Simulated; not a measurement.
## AlCrO3: the change of phonon entropy and phonon heat capacity with temperature

Results calculated with an electronic-structure code, not measured. Harmonic vibrational free energy, entropy and heat capacity at constant volume, per atom, from the force constants of a q mesh, imaginary modes left out; plane waves with PAW datasets, Gamma-centred k mesh.

Structure of every row (space group R-3, No. 148):
```
cell vectors (Å)
   2.4355     1.4061     4.5213
  -2.4355     1.4061     4.5213
   0.0000    -2.8123     4.5213
atoms (fractions of the cell vectors)
Al  0.35081  0.35081  0.35081
Al  0.64919  0.64919  0.64919
Cr  0.15337  0.15337  0.15337
Cr  0.84663  0.84663  0.84663
O   0.26203  0.55563  0.94237
O   0.55563  0.94237  0.26203
O   0.94237  0.26203  0.55563
O   0.73797  0.44437  0.05763
O   0.44437  0.05763  0.73797
O   0.05763  0.73797  0.44437
```

Settings of every row: functional PBE; dispersion none; spin collinear; wave cutoff 420 eV; k mesh 6x6x6; occupations gaussian; smearing width 0.02 eV; pressure 0 GPa; phonon method linear response; q mesh 2x2x2.

Atom:
| element | starting moment (μB) |
| --- | --- |
| Al | 0 |
| Al | 0 |
| Cr | -2.52 |
| Cr | 2.52 |
| O | 0 |
| O | 0 |
| O | 0 |
| O | 0 |
| O | 0 |
| O | 0 |

Limits: coarse q mesh; phonon interpolation lacks quadrupole term; the cell comes from a prototype or a list of computed structures and needn't be the stable phase.

| row | temperature (K) | phonon entropy (kB/atom) | phonon heat capacity (kB/atom) | phonon free energy (meV/atom) |
| --- | --- | --- | --- | --- |
| 1 | 200 | 0.836 | 1.475 | 76.2 |
| 2 | 300 | 1.564 | 2.093 | 65.8 |
| 3 | 400 | 2.216 | 2.423 | 49.5 |
| 4 | 500 | 2.778 | 2.607 | 27.9 |
| 5 | 600 | 3.264 | 2.717 | 1.8 |
| 6 | 700 | ? | ? | ? |
| 7 | 800 | 4.064 | 2.835 | -61.6 |
| 8 | 900 | 4.4 | 2.868 | -98.1 |
| 9 | 1000 | 4.703 | 2.892 | -137.3 |

Question: what phonon entropy and phonon heat capacity should row 6 give?

Worked fit of phonon entropy. Entropy rises as the heat capacity times the change of ln T, so take t = ln(T / 300 K). The shown rows have t = -0.4055, 0, 0.2877, 0.5108, 0.6931, 0.9808, 1.0986, 1.204. Least squares give phonon entropy = 1.5935 + 2.08246 × t + 0.42935 × t² kB/atom; a straight line predicts inner rows, each left out in turn, worse (root mean square 0.1 against 0.023 kB/atom). The rows lie off it by 0.016, -0.029, -0.012, 0.009, 0.021, 0.015, 0.001, -0.020 (root mean square 0.017 kB/atom), a smooth pattern that one more power would take up: the form is only approximate. The slope at t = 0, 2.08 kB/atom, estimates the heat capacity at 300 K. The withheld row has t = 0.8473, so the fit gives 1.5935 + 2.08246 × (0.8473) + 0.42935 × (0.8473)² = 3.666 kB/atom.

The calculation gave 3.688 kB/atom. The fit lies 0.022 kB/atom (0.57 % of the column's range) below it; its largest miss of a shown row is 0.029 kB/atom.

Worked fit of phonon heat capacity. At high temperature a harmonic heat capacity falls short of its limit by a term in 1/T², so take t = (100 K / T)². The shown rows have t = 0.25, 0.11111, 0.0625, 0.04, 0.02778, 0.01562, 0.01235, 0.01. Least squares give phonon heat capacity = 2.9817 − 9.7486 × t + 14.908 × t² kB/atom; a straight line predicts inner rows, each left out in turn, worse (root mean square 0.086 against 0.014 kB/atom). The rows lie off it by -0.001, 0.010, -0.008, -0.009, -0.005, 0.002, 0.004, 0.006 (root mean square 0.0064 kB/atom), a smooth pattern that one more power would take up: the form is only approximate. The constant, 2.9817 kB/atom, is to be held against the harmonic limit of 3 k_B an atom. The withheld row has t = 0.02041, so the fit gives 2.9817 − 9.7486 × (0.02041) + 14.908 × (0.02041)² = 2.789 kB/atom.

The calculation gave 2.787 kB/atom. The fit lies 0.002 kB/atom (0.14 % of the column's range) above it; its largest miss of a shown row is 0.010 kB/atom.

The other values of row 6: phonon free energy -28.2 meV/atom.

The PBE phonon run behind this needed 55 min on 4 threads of Intel Xeon at 2.7 GHz, with a peak memory of 3.3 GiB. Launch command: `dft run input.yaml --threads 4 --pin off --max-ram 8192MiB --backend cpu --events-out ev --progress --plain --runs-dir out`. The host was shared, so the time is rough. The program was a development build.
